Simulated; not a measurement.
All numbers below come from DFT PBE, scalar-relativistic, plane waves, PAW. Settings: cutoff 420 eV, Γ-centred meshes spaced at most about 0.3 Å⁻¹, and about 0.25 Å⁻¹ or finer for metals (2π included), Gaussian smearing. No spin polarisation.

Temperature and zero-point effects are left out.

**Question.** Which of these relaxed structures of Be2Re2Ge3P2 is the lowest in energy?
A.

```
CELL_PARAMETERS angstrom
3.01976 0.00000 0.00000
-1.50988 2.61519 0.00000
0.00000 0.00000 16.59940
ATOMIC_POSITIONS crystal
Be 0.33333 0.66667 0.60539
Be 0.66667 0.33333 0.39461
Re 0.33333 0.66667 0.93299
Re 0.66667 0.33333 0.06701
Ge 0.33333 0.66667 0.29104
Ge 0.66667 0.33333 0.70896
Ge 0.00000 0.00000 0.50000
P 0.00000 0.00000 0.16516
P 0.00000 0.00000 0.83484
```

B.

```
CELL_PARAMETERS angstrom
3.30944 0.00000 0.00000
-1.65472 2.86606 0.00000
0.00000 0.00000 13.50573
ATOMIC_POSITIONS crystal
Be 0.33333 0.66667 0.99923
Be 0.66667 0.33333 0.00077
Re 0.00000 0.00000 0.11111
Re 0.00000 0.00000 0.88889
Ge 0.33333 0.66667 0.24513
Ge 0.66667 0.33333 0.75487
Ge 0.00000 0.00000 0.50000
P 0.33333 0.66667 0.61923
P 0.66667 0.33333 0.38077
```

C.

```
CELL_PARAMETERS angstrom
3.01836 0.00000 0.00000
-1.50918 2.61397 0.00000
0.00000 0.00000 16.01069
ATOMIC_POSITIONS crystal
Be 0.00000 0.00000 0.13886
Be 0.00000 0.00000 0.86114
Re 0.33333 0.66667 0.62409
Re 0.66667 0.33333 0.37591
Ge 0.33333 0.66667 0.25417
Ge 0.66667 0.33333 0.74583
Ge 0.00000 0.00000 0.50000
P 0.33333 0.66667 0.95107
P 0.66667 0.33333 0.04893
```

D.

```
CELL_PARAMETERS angstrom
4.25359 0.00000 0.00000
0.00000 4.25359 0.00000
0.00000 0.00000 7.93509
ATOMIC_POSITIONS crystal
Be 0.00000 0.50000 0.97938
Be 0.50000 0.00000 0.97938
Re 0.00000 0.50000 0.69104
Re 0.50000 0.00000 0.69104
Ge 0.00000 0.50000 0.26107
Ge 0.50000 0.00000 0.26107
Ge 0.00000 0.00000 0.46477
P 0.00000 0.00000 0.84676
P 0.50000 0.50000 0.55334
```

**Answer.** B. The next of these, A, lies 45 meV/atom higher. Forms: B P-3m1; A P-3m1; D P4mm; C P-3m1. Counting Be, Ge or Re atoms around P (for each partner element, those within 1.25 times its shortest distance or 1.15 times the sum of covalent radii, where it is the nearest in units of that sum or under 1.3; a plus sign parts groups by distance over the sum of covalent radii; a slash parts the counts of unlike sites): B has P 6; A has P 3+3; D has P 4/4+4; C has P 3. C holds P–P nets (shortest 2.34 Å) (bonds between like non-metal atoms; other contacts aren't counted). All come from invented guesses. Even the lowest of the cells shown lies +0.21 eV/atom against the elements.

Spin–orbit coupling, which can matter for Re, is left out. Cells relaxed within their symmetry can be saddle points. Some structure types and database cells were kept out of the candidates from the start, so a known form may be missing.
